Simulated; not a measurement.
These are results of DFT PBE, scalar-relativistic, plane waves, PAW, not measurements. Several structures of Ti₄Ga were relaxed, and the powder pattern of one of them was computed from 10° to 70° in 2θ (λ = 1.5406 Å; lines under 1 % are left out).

Cu Kα1 powder pattern (kinematic, no thermal factors).
2θ (°) (relative intensity): 17.75 (57), 19.31 (49), 26.34 (46), 33.77 (12), 35.95 (43), 38.41 (17), 39.20 (100), 41.12 (14), 43.33 (28), 50.15 (8), 52.68 (7), 54.23 (72), 55.14 (2), 56.04 (11), 58.98 (5), 60.41 (2), 63.51 (4), 65.43 (7), 66.25 (3), 69.73 (5)

Problem. Which structure gives it?
A. Space group Im-3m (No. 229), cubic, a = 5.882 Å. Around Ti lie 2 Ga at 2.55 Å and 6 Ti at 2.94 Å; Ga has 8 Ti at 2.55 Å.
B. Space group Cmmm (No. 65), orthorhombic, a = 6.672 Å, b = 9.270 Å, c = 3.020 Å. Around Ti on a site of symmetry m2m lie 1 Ga at 2.59 Å, 6 Ti at 2.85–3.02 Å and 2 Ti at 3.38 Å; around Ti on a site of symmetry 2mm lie 2 Ga at 2.54 Å, 1 Ti at 2.58 Å, 4 Ti at 2.85 Å and 2 Ti at 3.02 Å; Ga has 6 Ti at 2.54–2.59 Å and 2 Ga at 3.02 Å.
C. Space group P6/mmm (No. 191), hexagonal, a = 5.304 Å, c = 4.993 Å. Ti on a site of symmetry mmm has 6 Ti at 2.65 Å; Ti on a site of symmetry 6/mmm has 2 Ga at 2.50 Å and 6 Ti at 2.65 Å; Ga is surrounded by 2 Ti at 2.50 Å.

Solution. C. Its strongest line, at 2θ = 39.20°, has d = λ/(2 sin θ) = 2.297 Å and is the (2 0 0) reflection of the conventional P6/mmm cell with a = 5.304 Å, c = 4.993 Å. The others have their strongest lines at 43.5° (A); 40.2° (B).

The cells needn't be stable.
